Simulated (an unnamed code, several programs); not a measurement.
In₂BiP, ordered on the zincblende lattice (R3m) with 4 atoms a cell, relaxed with r2SCAN in the unnamed code (plane waves, PAW): it is trigonal, R3m (No. 160); a = 4.462 Å, c = 22.098 Å in the conventional setting, 31.75 Å³ an atom. P has 4 In at 2.56–2.67 Å; Bi has 4 In at 2.84–2.92 Å; In has 3 P at 2.67 Å and 1 Bi at 2.92 Å; In has 1 P at 2.56 Å and 3 Bi at 2.84 Å. The cell was then scaled with its shape and fractional coordinates held, which makes it stiffer than a relaxed compression. Note: simulated data, non-magnetic, for a generated structure that need not be the stable one.

```tsv
V (Å³/atom)	E (meV/atom)
29.844	19.34
31.749	0.00
32.702	4.09
33.654	15.45
```

Task: Pass a cubic E = c₀ + c₁u + c₂u² + c₃u³, with u = V − 31.987 Å³, through these points.

Result: c₀ = 0.26, c₁ = +2.207, c₂ = 4.598, c₃ = -0.2737 (meV and Å³).

Task: Where is the minimum, and what bulk modulus follows?

Result: dE/du = 0 at u = -0.235, so V₀ = 31.75 Å³. B = V₀ d²E/dV² = 31.75 × (2c₂ + 6c₃u) = 31.75 × 9.582 = 304 meV/Å³, and 1 meV/Å³ is 0.16022 GPa: 49 GPa. A third-order Birch-Murnaghan fit to all five points gives 31.75 Å³ and 48 GPa.

Task: Predict the energy and the pressure at the withheld volume, 30.797 Å³.

Result: With u = -1.190: E ≈ 4.61 meV and P = −dE/dV ≈ +1.59 GPa. The run gives 4.54 meV and, from its stress, +1.58 GPa.

Timing: 5 of the runs behind this (r2SCAN single point; inputs of 4 atoms) needed 13 to 15 s of wall time each (median 14 s), on 2 threads of Arm Neoverse V1. Launch command: `dft run input.yaml --threads 2 --pin off --max-ram 2764MiB --backend cpu --events-out ev --progress --plain --runs-dir out`. The hosts were shared, and the unnamed code was a development build.
